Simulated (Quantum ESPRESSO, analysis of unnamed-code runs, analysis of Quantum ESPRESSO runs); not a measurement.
**U centre (hydride ion on a halide site) in LiF: local vibrational mode, PBE (Quantum ESPRESSO)**

Aim: the local vibrational mode of the U centre (hydride ion on a halide site) in LiF, to be set beside the measurement. Set-up: PBE, SSSP 1.3 efficiency PBE, 32-site cell, PBE lattice, k: 2x2x2 shifted. The model is a cell of 32 host atoms with 1 F taken out and 1 H put in. The frequencies come from force constants among the defect atom and its neighbours, with the masses of the isotopes named. Other potentials or another program check that the number doesn't hang on one set of files.

Measured beforehand: Threefold local mode of H-: 1024 cm⁻¹, by infrared absorption (4.2-77 K) (quoted in “Electronic Absorption and Internal and External Vibrational Data of Atomic and Molecular Ions Doped in Alkali Halide Crystals (NSRDS-NBS 52)”, 1974, S. C. Jain, A. V. R. Warrier, S. K. Agarwal, quoting earlier work (1969)). Threefold local mode of D-: 746 cm⁻¹, by infrared absorption (4.2-77 K) (quoted in “Electronic Absorption and Internal and External Vibrational Data of Atomic and Molecular Ions Doped in Alkali Halide Crystals (NSRDS-NBS 52)”, 1974, S. C. Jain, A. V. R. Warrier, S. K. Agarwal, quoting earlier work (1969)). The runs below try to reproduce this.

Method: Quantum ESPRESSO plane-wave DFT, PBE, SSSP 1.3 efficiency PBE potentials; relaxation of all atoms of a defect supercell, in Quantum ESPRESSO 7.5.

## Step 1: The structure

The cell holds 32 atoms: 16 Li, 15 F and 1 H. Its edges and angles: a = 7.042 Å, b = 7.042 Å, c = 7.042 Å, α = 109.5°, β = 109.5°, γ = 109.5°. It derives from LiF (space group Fm-3m). Nearest the centre at fractional (0.500, 0.500, 0.500): H27 at 0.00 Å, Li7 at 2.03 Å, Li10 at 2.03 Å, Li6 at 2.03 Å, Li16 at 2.03 Å, Li15 at 2.03 Å, Li12 at 2.03 Å, F24 at 2.87 Å.

The host's primitive cell comes from a first run (Quantum ESPRESSO plane-wave DFT, PBE, SSSP 1.3 efficiency PBE potentials; relaxation of cell and atoms of a defect-free cell): vectors of 2.875, 2.875 and 2.875 Å. That is 8.40 Å³ an atom, 2.8 % over the diffraction cell's volume. The supercell is built on it.

## Step 2: Relaxation, charge 0

Every later number rests on the structure around the defect, so the atoms are relaxed at the host's lattice first.

pw.in reads:

```
&CONTROL
  calculation = 'relax'
  prefix = 'pwscf'
  outdir = './tmp'
  pseudo_dir = './pseudo'
  tprnfor = .true.
  disk_io = 'low'
  nstep = 70
  forc_conv_thr = 0.00039
  etot_conv_thr = 0.0001
/
&SYSTEM
  ibrav = 0
  nat = 32
  ntyp = 3
  ecutwfc = 60
  ecutrho = 480
  nbnd = 81
  occupations = 'smearing'
  smearing = 'fd'
  degauss = 0.00073499
/
&ELECTRONS
  conv_thr = 3d-08
  electron_maxstep = 100
  mixing_beta = 0.5
/
&IONS
  ion_dynamics = 'bfgs'
/
ATOMIC_SPECIES
Li     6.9400 li_pbe_v1.4.uspp.F.UPF
F     18.9984 f_pbe_v1.4.uspp.F.UPF
H      1.0080 H.pbe-rrkjus_psl.1.0.0.UPF
CELL_PARAMETERS angstrom
  -4.0654221593    4.0654221593    4.0654221593
   4.0654221593   -4.0654221593    4.0654221593
   4.0654221593    4.0654221593   -4.0654221593
ATOMIC_POSITIONS crystal
Li     0.0000000000    0.0000000000    0.0000000000
Li     0.0000000000    0.2500000000    0.7500000000
Li     0.0000000000    0.5000000000    0.5000000000
Li     0.0000000000    0.7500000000    0.2500000000
Li     0.2500000000    0.0000000000    0.7500000000
Li     0.2500000000    0.2500000000    0.5000000000
Li     0.2500000000    0.5000000000    0.2500000000
Li     0.2500000000    0.7500000000    0.0000000000
Li     0.5000000000    0.0000000000    0.5000000000
Li     0.5000000000    0.2500000000    0.2500000000
Li     0.5000000000    0.5000000000    0.0000000000
Li     0.5000000000    0.7500000000    0.7500000000
Li     0.7500000000    0.0000000000    0.2500000000
Li     0.7500000000    0.2500000000    0.0000000000
Li     0.7500000000    0.5000000000    0.7500000000
Li     0.7500000000    0.7500000000    0.5000000000
F      0.0000000000    0.0000000000    0.5000000000
F      0.0000000000    0.2500000000    0.2500000000
F      0.0000000000    0.5000000000    0.0000000000
F      0.0000000000    0.7500000000    0.7500000000
F      0.2500000000    0.0000000000    0.2500000000
F      0.2500000000    0.2500000000    0.0000000000
F      0.2500000000    0.5000000000    0.7500000000
F      0.2500000000    0.7500000000    0.5000000000
F      0.5000000000    0.0000000000    0.0000000000
F      0.5000000000    0.2500000000    0.7500000000
H      0.5000000000    0.5000000000    0.5000000000
F      0.5000000000    0.7500000000    0.2500000000
F      0.7500000000    0.0000000000    0.7500000000
F      0.7500000000    0.2500000000    0.5000000000
F      0.7500000000    0.5000000000    0.2500000000
F      0.7500000000    0.7500000000    0.0000000000
K_POINTS automatic
2 2 2 1 1 1
```

The run is started by

```
$ OMP_NUM_THREADS=1 mpirun -n 4 pw.x -nk 2 -in pw.in > pw.out
```

What it wrote:

```text
This program is part of the open-source Quantum ESPRESSO suite
     for quantum simulation of materials; please cite
         "P. Giannozzi et al., J. Phys.:Condens. Matter 21 395502 (2009);
         "P. Giannozzi et al., J. Phys.:Condens. Matter 29 465901 (2017);
         "P. Giannozzi et al., J. Chem. Phys. 152 154105 (2020);
          URL
     in publications or presentations arising from this work. More details at

     Message from routine setup:
     using ibrav=0 with symmetry is DISCOURAGED, use correct ibrav instead

     K-points division:     npool     =       2
     Subspace diagonalization in iterative solution of the eigenvalue problem:
     a serial algorithm will be used

     --------------------
     sticks:   dense  smooth     PW     G-vecs:    dense   smooth      PW
     Min        3193    1590    435               161268    57009    8147
     Max        3194    1591    436               161269    57012    8148
     Sum        6387    3181    871               322537   114021   16295

     Using Slab Decomposition

     bravais-lattice index     =            0
     lattice parameter (alat)  =      13.3065  a.u.
     unit-cell volume          =    1813.7338 (a.u.)^3
     number of atoms/cell      =           32
     number of atomic types    =            3
     number of electrons       =       154.00
     number of Kohn-Sham states=           81
     kinetic-energy cutoff     =      60.0000  Ry
     charge density cutoff     =     480.0000  Ry
     scf convergence threshold =      3.0E-08
     mixing beta               =       0.5000
     number of iterations used =            8  plain     mixing
     energy convergence thresh.=      1.0E-04
     force convergence thresh. =      3.9E-04
     Exchange-correlation= PBE
                           (   1   4   3   4   0   0   0)
     nstep                     =           70

     celldm(1)=  13.306540  celldm(2)=   0.000000  celldm(3)=   0.000000
     celldm(4)=   0.000000  celldm(5)=   0.000000  celldm(6)=   0.000000

     crystal axes: (cart. coord. in units of alat)
               a(1) = (  -0.577350   0.577350   0.577350 )
               a(2) = (   0.577350  -0.577350   0.577350 )
               a(3) = (   0.577350   0.577350  -0.577350 )

     reciprocal axes: (cart. coord. in units 2 pi/alat)
               b(1) = ( -0.000000  0.866025  0.866025 )
               b(2) = (  0.866025 -0.000000  0.866025 )
               b(3) = (  0.866025  0.866025  0.000000 )

     PseudoPot. # 1 for Li read from file:
     li_pbe_v1.4.uspp.F.UPF
     Pseudo is Ultrasoft, Zval =  3.0
     Generated by new atomic code, or converted to UPF format
     Using radial grid of  751 points,  5 beta functions with:
                l(1) =   0
                l(2) =   0
                l(3) =   0
                l(4) =   1
                l(5) =   1
     Q(r) pseudized with 10 coefficients,  rinner =    1.150   1.150   1.150

     PseudoPot. # 2 for F  read from file:
     f_pbe_v1.4.uspp.F.UPF
     Pseudo is Ultrasoft, Zval =  7.0
     Generated by new atomic code, or converted to UPF format
     Using radial grid of  799 points,  4 beta functions with:
                l(1) =   0
                l(2) =   0
                l(3) =   1
                l(4) =   1
     Q(r) pseudized with  8 coefficients,  rinner =    0.950   0.950   0.950

     PseudoPot. # 3 for H  read from file:
     H.pbe-rrkjus_psl.1.0.0.UPF
     Pseudo is Ultrasoft, Zval =  1.0
     Generated using "atomic" code by A. Dal Corso  v.5.1
     Using radial grid of  929 points,  2 beta functions with:
                l(1) =   0
                l(2) =   0
     Q(r) pseudized with 0 coefficients

     atomic species   valence    mass     pseudopotential
     Li                3.00     6.94000     Li( 1.00)
     F                 7.00    18.99840     F ( 1.00)
     H                 1.00     1.00800     H ( 1.00)

     48 Sym. Ops., with inversion, found (36 have fractional translation)

   Cartesian axes

     site n.     atom                  positions (alat units)
         1        Li     tau(   1) = (   0.0000000   0.0000000   0.0000000  )
         2        Li     tau(   2) = (   0.5773503   0.2886751  -0.2886751  )
         3        Li     tau(   3) = (   0.5773503   0.0000000   0.0000000  )
         4        Li     tau(   4) = (   0.5773503  -0.2886751   0.2886751  )
         5        Li     tau(   5) = (   0.2886751   0.5773503  -0.2886751  )
         6        Li     tau(   6) = (   0.2886751   0.2886751   0.0000000  )
         7        Li     tau(   7) = (   0.2886751   0.0000000   0.2886751  )
         8        Li     tau(   8) = (   0.2886751  -0.2886751   0.5773503  )
         9        Li     tau(   9) = (   0.0000000   0.5773503   0.0000000  )
        10        Li     tau(  10) = (   0.0000000   0.2886751   0.2886751  )
        11        Li     tau(  11) = (   0.0000000   0.0000000   0.5773503  )
        12        Li     tau(  12) = (   0.5773503   0.2886751   0.2886751  )
        13        Li     tau(  13) = (  -0.2886751   0.5773503   0.2886751  )
        14        Li     tau(  14) = (  -0.2886751   0.2886751   0.5773503  )
        15        Li     tau(  15) = (   0.2886751   0.5773503   0.2886751  )
        16        Li     tau(  16) = (   0.2886751   0.2886751   0.5773503  )
        17        F      tau(  17) = (   0.2886751   0.2886751  -0.2886751  )
        18        F      tau(  18) = (   0.2886751   0.0000000   0.0000000  )
        19        F      tau(  19) = (   0.2886751  -0.2886751   0.2886751  )
        20        F      tau(  20) = (   0.8660254   0.0000000   0.0000000  )
        21        F      tau(  21) = (   0.0000000   0.2886751   0.0000000  )
        22        F      tau(  22) = (   0.0000000   0.0000000   0.2886751  )
        23        F      tau(  23) = (   0.5773503   0.2886751   0.0000000  )
        24        F      tau(  24) = (   0.5773503   0.0000000   0.2886751  )
        25        F      tau(  25) = (  -0.2886751   0.2886751   0.2886751  )
        26        F      tau(  26) = (   0.2886751   0.5773503   0.0000000  )
        27        H      tau(  27) = (   0.2886751   0.2886751   0.2886751  )
        28        F      tau(  28) = (   0.2886751   0.0000000   0.5773503  )
        29        F      tau(  29) = (   0.0000000   0.8660254   0.0000000  )
        30        F      tau(  30) = (   0.0000000   0.5773503   0.2886751  )
        31        F      tau(  31) = (   0.0000000   0.2886751   0.5773503  )
        32        F      tau(  32) = (   0.0000000   0.0000000   0.8660254  )

     number of k points=     2  Fermi-Dirac smearing, width (Ry)=  0.0007
[...]
convergence has been achieved in   4 iterations

     Forces acting on atoms (cartesian axes, Ry/au):

[...]
Total force =     0.002245     Total SCF correction =     0.000029
     Energy error            =      9.3E-06 Ry
     Gradient error          =      8.6E-04 Ry/Bohr

     number of scf cycles    =   3
     number of bfgs steps    =   2

     energy             old  =    -966.1678996981 Ry
     energy             new  =    -966.1679089505 Ry

     CASE: energy            _new < energy            _old

     new trust radius        =       0.0020460289 bohr
     new conv_thr            =       0.0000000003 Ry

ATOMIC_POSITIONS (crystal)
[...]
NEW-OLD atomic charge density approx. for the potential

     Self-consistent Calculation

     iteration #  1     ecut=    60.00 Ry     beta= 0.50
[...]
Threshold (ethr) on eigenvalues was too large:
     Diagonalizing with lowered threshold

[...]
total energy              =    -966.16791863 Ry
     estimated scf accuracy    <       0.00000024 Ry

     iteration #  2     ecut=    60.00 Ry     beta= 0.50
[...]
total energy              =    -966.16791864 Ry
     estimated scf accuracy    <       0.00000002 Ry

     iteration #  3     ecut=    60.00 Ry     beta= 0.50
     Davidson diagonalization with overlap
     ethr =  1.39E-11,  avg # of iterations =  4.0

     total energy              =    -966.16791865 Ry
     estimated scf accuracy    <          1.1E-09 Ry

     iteration #  4     ecut=    60.00 Ry     beta= 0.50
     Davidson diagonalization with overlap
     ethr =  6.97E-13,  avg # of iterations =  3.5

     End of self-consistent calculation

          k = 0.4330 0.4330 0.4330 ( 14288 PWs)   bands (ev):

[...]
11.4422

          k = 0.0000 0.0000 0.4330 ( 14235 PWs)   bands (ev):

[...]
11.5386

     the Fermi energy is     5.1072 ev

!    total energy              =    -966.16791865 Ry
     estimated scf accuracy    <          2.2E-10 Ry
     smearing contrib. (-TS)   =       0.00000000 Ry
     internal energy E=F+TS    =    -966.16791865 Ry

     The total energy is F=E-TS. E is the sum of the following terms:
     one-electron contribution =    -446.39997795 Ry
     hartree contribution      =     280.63961315 Ry
     xc contribution           =    -198.00376748 Ry
     ewald contribution        =    -602.40378637 Ry

     convergence has been achieved in   4 iterations

     Forces acting on atoms (cartesian axes, Ry/au):

[...]
Total force =     0.001405     Total SCF correction =     0.000045
     Energy error            =      9.7E-06 Ry
     Gradient error          =      5.7E-04 Ry/Bohr

     number of scf cycles    =   4
     number of bfgs steps    =   3

     energy             old  =    -966.1679089505 Ry
     energy             new  =    -966.1679186484 Ry

     CASE: energy            _new < energy            _old

     new trust radius        =       0.0030690434 bohr
     new conv_thr            =       0.0000000003 Ry

ATOMIC_POSITIONS (crystal)
[...]
NEW-OLD atomic charge density approx. for the potential

     Self-consistent Calculation

     iteration #  1     ecut=    60.00 Ry     beta= 0.50
     Davidson diagonalization with overlap
     ethr =  1.00E-06,  avg # of iterations =  3.0

     Threshold (ethr) on eigenvalues was too large:
     Diagonalizing with lowered threshold

     Davidson diagonalization with overlap
     ethr =  1.07E-10,  avg # of iterations =  6.0

     total energy              =    -966.16792478 Ry
     estimated scf accuracy    <       0.00000034 Ry

     iteration #  2     ecut=    60.00 Ry     beta= 0.50
     Davidson diagonalization with overlap
     ethr =  2.20E-10,  avg # of iterations =  3.0

     total energy              =    -966.16792480 Ry
     estimated scf accuracy    <       0.00000004 Ry

     iteration #  3     ecut=    60.00 Ry     beta= 0.50
     Davidson diagonalization with overlap
     ethr =  2.35E-11,  avg # of iterations =  3.5

     total energy              =    -966.16792481 Ry
     estimated scf accuracy    <          2.4E-09 Ry

     iteration #  4     ecut=    60.00 Ry     beta= 0.50
     Davidson diagonalization with overlap
     ethr =  1.54E-12,  avg # of iterations =  3.5

     total energy              =    -966.16792481 Ry
     estimated scf accuracy    <          4.3E-10 Ry

     iteration #  5     ecut=    60.00 Ry     beta= 0.50
     Davidson diagonalization with overlap
     ethr =  2.81E-13,  avg # of iterations =  2.0

     End of self-consistent calculation

          k = 0.4330 0.4330 0.4330 ( 14288 PWs)   bands (ev):

[...]
11.4423

          k = 0.0000 0.0000 0.4330 ( 14235 PWs)   bands (ev):

[...]
-19.3894 -19.1673 -19.1597 -19.1597 -19.1290 -19.0645 -19.0644 -19.0644
   -19.0048 -18.9442 -18.9258 -18.9187 -18.9187 -18.8661 -18.8422  -2.1669
    -2.1669  -2.0403  -1.8146  -1.7688  -1.7383  -1.7383  -1.5294  -1.5075
    -1.5075  -1.4842  -1.3766  -1.3735  -1.2847  -1.2847  -1.1691  -1.0328
    -1.0224  -1.0224  -0.7485  -0.7485  -0.4537  -0.3902  -0.3902  -0.3897
    -0.3160  -0.3139  -0.2659  -0.2659  -0.2344  -0.2135  -0.2048  -0.2048
    -0.1574  -0.1026   0.0268   0.0268   0.0522   0.1257   0.1397   0.1397
     0.1834   0.1835   0.2396   0.2396   2.5220   9.8795  10.6362  10.6362
    11.5462

     the Fermi energy is     5.1136 ev

!    total energy              =    -966.16792481 Ry
     estimated scf accuracy    <          1.1E-10 Ry
     smearing contrib. (-TS)   =       0.00000000 Ry
     internal energy E=F+TS    =    -966.16792481 Ry

     The total energy is F=E-TS. E is the sum of the following terms:
     one-electron contribution =    -446.44255906 Ry
     hartree contribution      =     280.65694968 Ry
     xc contribution           =    -198.00403171 Ry
     ewald contribution        =    -602.37828372 Ry

     convergence has been achieved in   5 iterations

     Forces acting on atoms (cartesian axes, Ry/au):

[...]
atom   25 type  2   force =    -0.00000000   -0.00000000    0.00000000
     atom   26 type  2   force =    -0.00000000    0.00012887   -0.00012887
     atom   27 type  3   force =    -0.00000000   -0.00000000    0.00000000
     atom   28 type  2   force =    -0.00000000   -0.00012887    0.00012887
     atom   29 type  2   force =     0.00012887   -0.00000000    0.00012887
     atom   30 type  2   force =    -0.00012887    0.00012887    0.00000000
     atom   31 type  2   force =    -0.00012887   -0.00000000    0.00012887
     atom   32 type  2   force =     0.00012887    0.00012887   -0.00000000

     Total force =     0.000735     Total SCF correction =     0.000030
     Energy error            =      6.2E-06 Ry
     Gradient error          =      1.5E-04 Ry/Bohr

     bfgs converged in   5 scf cycles and   4 bfgs steps
     (criteria: energy <  1.0E-04 Ry, force <  3.9E-04 Ry/Bohr)

     End of BFGS Geometry Optimization

     Final energy             =    -966.1679248071 Ry

     File ./tmp/pwscf.bfgs deleted, as requested
Begin final coordinates

ATOMIC_POSITIONS (crystal)
[...]
F                0.5000000000        0.0000000000       -0.0000000000
F                0.5000000000        0.2500967413        0.7499032587
H                0.5000000000        0.5000000000        0.5000000000
F                0.5000000000        0.7499032587        0.2500967413
F                0.7499032587       -0.0001934826        0.7499032587
F                0.7499032587        0.2500967413        0.5000000000
F                0.7499032587        0.5000000000        0.2500967413
F                0.7499032587        0.7499032587       -0.0001934826
End final coordinates

=------------------------------------------------------------------------------=
   JOB DONE.
=------------------------------------------------------------------------------=
```

Run time: 64 s. Hardware: 4 MPI ranks of Intel Xeon Platinum 8375C at 2.90GHz (Ice Lake), shared host; peak memory 0.89 GiB; 4.2 min of CPU time.

Hardly anything moved in the relaxation; the energy changed by under 0.2 meV an atom.

Neighbours of H27 at the end:

```
atom  distance (Å)
 Li7         2.037
Li12         2.037
 Li6         2.037
Li16         2.037
Li15         2.037
Li10         2.037
 F30         2.874
 F21         2.874
 F26         2.874
 F24         2.874
 F23         2.874
 F20         2.874
 F22         2.874
 F18         2.874
 F31         2.874
 F32         2.874
```

(Continued in part 2 of 2.)

[Logs are printed without paths, hosts, clocks, repeated set-up lines and the standing remarks that a program may print on its own settings, such as how far it seeks lower states.]

[Hosts, paths, dates, database ids (printed as entryN), source tags and the programs' standing remarks are cut or masked in the printed files.]

[For some hosts the program warned that the k-mesh of the response run may be too coarse for force constants and the static dielectric constant; such warnings are not shown here.]
